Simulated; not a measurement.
## GeSe: start and end of a relaxation

The cell of GeSe is invented: sheets of the SnTe type stacked in turn (P3m1, No. 156) (elements of the layers in order: GeSe (SnTe type), GeSe (SnTe type)). A sheet's type names the database crystal that the layer was cut from.

start.cif

```cif
data_structure
_symmetry_space_group_name_H-M 'P3m1'
_symmetry_Int_Tables_number 156
_cell_length_a 3.6287
_cell_length_b 3.6287
_cell_length_c 9.3480
_cell_angle_alpha 90.000
_cell_angle_beta 90.000
_cell_angle_gamma 120.000
_cell_volume 106.60
loop_
_atom_site_label
_atom_site_type_symbol
_atom_site_symmetry_multiplicity
_atom_site_Wyckoff_symbol
_atom_site_fract_x
_atom_site_fract_y
_atom_site_fract_z
_atom_site_occupancy
Ge1 Ge 1 a 0.00000 0.00000 0.00000 1
Ge2 Ge 1 c 0.66667 0.33333 0.65340 1
Se1 Se 1 c 0.66667 0.33333 0.15822 1
Se2 Se 1 b 0.33333 0.66667 0.49519 1
```

Level of theory: DFT PBE+D3(BJ), scalar-relativistic, plane waves, PAW. Cutoff 420 eV, Gaussian smearing, Γ-centred meshes. Cell and atoms relax on a converged mesh. In metals the finer mesh still leaves noise of several meV/atom or more. The steps can't lower the symmetry of their start. No spin polarisation.

end.cif

```cif
data_structure
_symmetry_space_group_name_H-M 'P3m1'
_symmetry_Int_Tables_number 156
_cell_length_a 3.7206
_cell_length_b 3.7206
_cell_length_c 8.3500
_cell_angle_alpha 90.000
_cell_angle_beta 90.000
_cell_angle_gamma 120.000
_cell_volume 100.10
loop_
_atom_site_label
_atom_site_type_symbol
_atom_site_symmetry_multiplicity
_atom_site_Wyckoff_symbol
_atom_site_fract_x
_atom_site_fract_y
_atom_site_fract_z
_atom_site_occupancy
Ge1 Ge 1 a 0.00000 0.00000 0.98062 1
Ge2 Ge 1 c 0.66667 0.33333 0.67256 1
Se1 Se 1 c 0.66667 0.33333 0.15017 1
Se2 Se 1 b 0.33333 0.66667 0.50346 1
```

The symmetry stays P3m1 (No. 156). The volume per atom shrinks by 6.1 %, from 26.7 to 25.0 Å³. The shortest distance goes from 2.56 Å (Ge–Se) to 2.57 Å (Ge–Se). The ratio c/a of the conventional cell changes by a factor of 0.87.

For GeSe, the volume per atom is 25.0 Å³. The density is 5.0 g/cm³ and the energy over the elements is −0.23 eV/atom. The gap on the 12×12×6 mesh of the 4-atom cell is 0 eV (the bands overlap slightly).

The zero of energy is the elements' standard structures at the same level; no fitted shifts are applied. Whether it is stable depends on the other phases of the system, which aren't compared here.

The last run used Gaussian smearing of 0.10 eV. The zero gap may come from the functional, which often closes small gaps. Symmetry constrained the relaxation, so the result can be a saddle point. In all, the 3 runs took 8.6 min on 1 thread of Intel(R) Xeon(R) Processor @ 2.50GHz (Skylake/Cascade Lake) (shared host).
